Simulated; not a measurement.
# SiTe2: the cost of one run

Method: DFT PBE, scalar-relativistic, plane waves, PAW.

### 1 The starting structure

It takes space group I4/mmm (No. 139, tetragonal). The conventional cell has a = 4.039 Å, b = 4.039 Å, c = 9.784 Å, α = 90.00°, β = 90.00°, γ = 90.00°. Si (site symmetry 4/mmm) has 10 Te at 3.28 Å as nearest neighbours. Around Te (site symmetry 4mm) lie 5 Te at 3.22 to 3.31 Å and 5 Si at 3.28 Å.

Structure file:

```
Si Te
1.0
    -2.01969    2.01969    4.89205
     2.01969   -2.01969    4.89205
     2.01969    2.01969   -4.89205
Si Te
1 2
Direct
  0.00000 0.00000 0.00000
  0.66459 0.66459 0.00000
  0.33541 0.33541 0.00000
```

Recipe of the guess: species swapped into a database cell of HoAu2 (I4/mmm, No. 139), with Si on the Ho sites and Te on the Au sites. Its size is a rough estimate.

### 2 The guess as it stands, on a coarse mesh

Contents of input.yaml:

```yaml
crystal:
  lattice:
    - [-2.01968837, 2.01968837, 4.89205123]
    - [2.01968837, -2.01968837, 4.89205123]
    - [2.01968837, 2.01968837, -4.89205123]
  atoms:
    - { symbol: Si, position: [0.0, 0.0, 0.0] }
    - { symbol: Te, position: [0.66458678, 0.66458678, 0.0] }
    - { symbol: Te, position: [0.33541322, 0.33541322, 0.0] }
basis:
  ecutwfc: 420
kpoints:
  mp_grid: { grid: [6, 6, 6] }
hamiltonian:
  xc: pbe
scf:
  occupations: { method: gaussian, width: 0.1 }
  lower_state_search: "off"
output:
  forces: true
  stress: true
  eigenvalues: true
```

Launch:

```console
dft run input.yaml --threads 1 --pin off --max-ram 2048MiB --backend cpu --events-out ev --progress --plain --runs-dir out
```

What time and memory should one allow on 1 thread of Intel Xeon 6975P-C (Granite Rapids), shared host?

About 1.9 s, with a peak of 0.41 GiB.
